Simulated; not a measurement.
# Sn2P2O: reading a single point

```xyz
5
Lattice="-1.8494 1.9192 3.0696 3.7922 0.0588 0.0223 1.9670 5.9650 -3.1272" Properties=species:S:1:pos:R:3 pbc="T T T"
Sn    1.9155    1.9594    2.9384
Sn    3.7583    3.8692    0.0390
P     1.7755    2.2631   -0.3965
P     1.9048    5.7699   -0.3094
O     4.2258    6.0017   -1.4852
```

Method: PBE, no spin polarisation; PAW, plane waves to 420 eV, 5×6×3 (shifted by 0, 0.5, 0 steps) mesh, fermi-dirac occupations (width 0.1 eV), atoms fixed.

(1) Which atom feels the largest force, and which way?

(2) Metal or insulator?

(3) What does the stress say?

(4) What is the formation energy?

Origin: a cell with a point defect, so it need not be a known compound. Caveats: the k mesh is coarse if the cell is a metal; atoms or cell far from equilibrium.

Results:

(1) The largest is on O5: 2.53 eV/Å, components (2.42, -0.37, 0.63). It makes 25° with the line to a nearest neighbour, P4 at 1.91 Å, pointing towards it.

(2) It is a metal, with about 1.2 states/eV a cell as the mean within 0.25 eV of the Fermi level, mostly P p (45 %), Sn p (20 %) and Sn s (14 %).

(3) The pressure is 7.9 GPa (compression positive), so with the atoms held at these fractions the cell would first expand; the forces are large, so a full relaxation may end otherwise. The principal stresses 0.9, 9.7, 13.1 GPa differ, so its shape would change too.

(4) 0.12 eV an atom against the elements' usual phases (free molecules for gases, crystals otherwise, with no correction for O₂ or N₂), so at this geometry it isn't bound against them. Relaxing would lower it.

Run time: the run behind this (5 atoms in its input) needed 14 s of wall time on 2 threads (processor not recorded). The program was a development build.
